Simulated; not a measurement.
Elastic constants of CaPbSeO: input and output

Theory: DFT PBE, scalar-relativistic, plane waves, PAW.

It can be run as:
```bash
dft run input.yaml --threads 1 --pin off --backend cpu --events-out ev --progress --plain --runs-dir out  # memory cap (--max-ram) not shown
```

Input (bare energies are in eV):
```yaml
crystal:
  lattice:
    - [4.1103084174, 0.0, 0.0]
    - [0.0, 4.1103084174, 0.0]
    - [0.0, 0.0, 5.5589125525]
  atoms:
    - { symbol: Ca, position: [0.0, 0.0, 0.5] }
    - { symbol: Pb, position: [0.5, 0.5, 0.0] }
    - { symbol: Se, position: [0.0, 0.0, 0.0] }
    - { symbol: O, position: [0.5, 0.5, 0.5] }
basis:
  ecutwfc: 420
kpoints:
  mp_grid: { grid: [10, 10, 6] }
hamiltonian:
  xc: pbe
scf:
  occupations: { method: fixed }
output:
  forces: true
  stress: true
  eigenvalues: true
elastic:
  mode: clamped_ion
```

From the output:
```
--- Elastic constants: 4 strain directions × 4 members + reference (group order 16) ---
  dense FFT box of the reference and of every strained cell: 30×30×40
  strains applied: 11, 33, 23, 12; error gains: componentwise 1.00 (the most a stress slope's error grows in a printed constant), spectral 1.41 (1 for all six strains in a standard setting)
  C = ∂σ_k/∂η_j (tension-positive GPa; Voigt order 11 22 33 23 13 12):
        98.654     42.629     25.404      0.000      0.000     -0.000
        42.629     98.654     25.404      0.000      0.000     -0.000
        25.395     25.395    136.684      0.000      0.000     -0.000
         0.000      0.000      0.000     22.714      0.000      0.000
         0.000      0.000      0.000      0.000     22.714      0.000
        -0.000     -0.000      0.000      0.000      0.000     52.449
  reference stress σ⁰ (GPa):     -0.000     -0.000      0.001     -0.000     -0.000     -0.000
  C* (energy form; C + prestress term) asymmetry max|C*_kj − C*_jk| = 8.579e-3 GPa — a small one proves nothing (zero by symmetry where the batch's group is 432, −43m or m−3m); a large one is finite-difference/SCF noise where every solve ...
  moduli (Voigt/Reuss/Hill, GPa): K = 57.87/57.56/57.72   G = 35.61/30.85/33.23   E = 83.64   ν = 0.258
  mechanically stable: yes (min eigenvalue of sym C = 22.71 GPa)
  strain η (Voigt 11):  stress-route row diagonal C_11 = 98.65 GPa, energy-path curvature d²(F+E_count+ΔE)/dδ²/Ω₀ = 98.57 GPa
    cells at ±δ against ±2δ: C31 25.40 and 25.40 GPa, apart by 0.00 % of the column's largest entry
         δ    σ_11 (GPa) F (eV) n_scf n_hpsi n_pw
    -4.000e-3      -0.3997      -19762.2563532      10   89391   1851
    -2.000e-3      -0.1988      -19762.2567015       6   63709   1852
     2.000e-3       0.1958      -19762.2567076       7   75612   1860
     4.000e-3       0.3896      -19762.2563627       9   75323   1864
  strain η (Voigt 33):  stress-route row diagonal C_33 = 136.68 GPa, energy-path curvature d²(F+E_count+ΔE)/dδ²/Ω₀ = 136.65 GPa
    cells at ±δ against ±2δ: C33 136.69 and 136.71 GPa, apart by 0.01 % of the column's largest entry
         δ    σ_33 (GPa) F (eV) n_scf n_hpsi n_pw
    -4.000e-3      -0.5597      -19762.2561828      11   53614   1848
    -2.000e-3      -0.2760      -19762.2566713       7   42333   1856
     2.000e-3       0.2708      -19762.2566573       7   43647   1860
     4.000e-3       0.5340      -19762.2561884       8   40958   1868
  strain η (Voigt 23):  stress-route row diagonal C_44 = 22.71 GPa, energy-path curvature d²(F+E_count+ΔE)/dδ²/Ω₀ = 22.67 GPa
    cells at ±δ against ±2δ: C44 22.71 and 22.71 GPa, apart by 0.01 % of the column's largest entry
         δ    σ_23 (GPa) F (eV) n_scf n_hpsi n_pw
    -4.000e-3      -0.0908      -19762.2567223       9  105196   1854
    -2.000e-3      -0.0454      -19762.2567959       7   98881   1856
     2.000e-3       0.0454      -19762.2567959       7   96189   1856
     4.000e-3       0.0908      -19762.2567223       9  100170   1854
  strain η (Voigt 12):  stress-route row diagonal C_66 = 52.45 GPa, energy-path curvature d²(F+E_count+ΔE)/dδ²/Ω₀ = 52.40 GPa
    cells at ±δ against ±2δ: C66 52.45 and 52.45 GPa, apart by 0.00 % of the column's largest entry
         δ    σ_12 (GPa) F (eV) n_scf n_hpsi n_pw
    -4.000e-3      -0.2098      -19762.2565791       9   72750   1854
    -2.000e-3      -0.1049      -19762.2567622       6   58518   1860
     2.000e-3       0.1049      -19762.2567622       6   56848   1860
     4.000e-3       0.2098      -19762.2565791       8   66666   1854
```

The cell was built by swapping an element in a database structure (itself possibly hypothetical) and relaxing; it need not be the stable form of this composition. Spin–orbit coupling is left out, which can shift energies with elements as heavy as these.

Every atom sits on an inversion centre, so no strain shifts the atoms against each other, and clamped-ion and relaxed constants are the same.

Timing: the PBE elastic-constant run behind this (4 atoms in its input) took 2.9 min of wall time on one thread (processor not recorded). The program was a development build.
